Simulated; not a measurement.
# Cost of a DFT run on Na2TiSi4O11

```yaml
crystal:
  lattice:
    - [-5.36345, 5.36345, 3.9738]
    - [5.36345, -5.36345, 3.9738]
    - [5.36345, 5.36345, -3.9738]
  atoms:
    - { symbol: Na, position: [0.6319913238, 0.6831796449, 0.3151709687] }
    - { symbol: Na, position: [0.6831796449, 0.3680086762, 0.0511883212] }
    - { symbol: Na, position: [0.3680086762, 0.3168203551, 0.6848290313] }
    - { symbol: Na, position: [0.3168203551, 0.6319913238, 0.9488116788] }
    - { symbol: Ti, position: [0.2407917414, 0.2407917414, 0.0] }
    - { symbol: Ti, position: [0.7592082586, 0.7592082586, 0.0] }
    - { symbol: Si, position: [0.4988181811, 0.204536155, 0.3226230699] }
    - { symbol: Si, position: [0.204536155, 0.8819130851, 0.7057179739] }
    - { symbol: Si, position: [0.8819130851, 0.1761951112, 0.6773769301] }
    - { symbol: Si, position: [0.1761951112, 0.4988181811, 0.2942820261] }
    - { symbol: Si, position: [0.5011818189, 0.795463845, 0.6773769301] }
    - { symbol: Si, position: [0.795463845, 0.1180869149, 0.2942820261] }
    - { symbol: Si, position: [0.1180869149, 0.8238048888, 0.3226230699] }
    - { symbol: Si, position: [0.8238048888, 0.5011818189, 0.7057179739] }
    - { symbol: O, position: [0.0, 0.0, 0.0] }
    - { symbol: O, position: [0.5, 0.5, 0.0] }
    - { symbol: O, position: [0.3049692271, 0.9565701741, 0.2615394012] }
    - { symbol: O, position: [0.9565701741, 0.6950307729, 0.6516009471] }
    - { symbol: O, position: [0.6950307729, 0.0434298259, 0.7384605988] }
    - { symbol: O, position: [0.0434298259, 0.3049692271, 0.3483990529] }
    - { symbol: O, position: [0.4399205609, 0.3201299015, 0.2330201387] }
    - { symbol: O, position: [0.3201299015, 0.0871097628, 0.8802093406] }
    - { symbol: O, position: [0.0871097628, 0.2069004222, 0.7669798613] }
    - { symbol: O, position: [0.2069004222, 0.4399205609, 0.1197906594] }
    - { symbol: O, position: [0.5600794391, 0.6798700985, 0.7669798613] }
    - { symbol: O, position: [0.6798700985, 0.9128902372, 0.1197906594] }
    - { symbol: O, position: [0.9128902372, 0.7930995778, 0.2330201387] }
    - { symbol: O, position: [0.7930995778, 0.5600794391, 0.8802093406] }
    - { symbol: O, position: [0.5913787053, 0.3214923645, 0.5387832425] }
    - { symbol: O, position: [0.3214923645, 0.782709122, 0.7301136592] }
    - { symbol: O, position: [0.782709122, 0.0525954628, 0.4612167575] }
    - { symbol: O, position: [0.0525954628, 0.5913787053, 0.2698863408] }
    - { symbol: O, position: [0.4086212947, 0.6785076355, 0.4612167575] }
    - { symbol: O, position: [0.6785076355, 0.217290878, 0.2698863408] }
    - { symbol: O, position: [0.217290878, 0.9474045372, 0.5387832425] }
    - { symbol: O, position: [0.9474045372, 0.4086212947, 0.7301136592] }
kpoints:
  mp_grid: { grid: [4, 4, 4] }
scf:
  occupations: { method: fermi_dirac, width: 0.02 }
hamiltonian:
  xc: r2scan
  pseudopotentials: { kind: paw }
output:
  forces: true
  stress: true
  populations: true
  efg:
    quadrupole_moments_barn: { Na: 0.104, Ti: 0.247, O: -0.02558 }
    contact_densities: true
  write_density: true
  write_potential: true
  elf: true
  volumetric_format: npy
```

```sh
dft run input.yaml --threads 1 --pin off --max-ram 3072MiB --backend cpu --events-out ev --progress --plain --runs-dir out
```

It runs on 1 thread of Intel Xeon 6975P-C (Granite Rapids) (x86_64; 16 cores open to the job, memory cap 3.0 GiB, no GPU), a shared host with a load of 0.4 a core.

Task: Estimate the wall time and the peak memory.

Result: About 1.8 min of wall time (1.8 min of CPU time) and 2.4 GiB. The run holds 224 valence electrons in 148 bands, about 11671 plane waves a k-point and 14 irreducible k-points, and took 9 SCF iterations. Times on a shared host vary by tens of per cent.
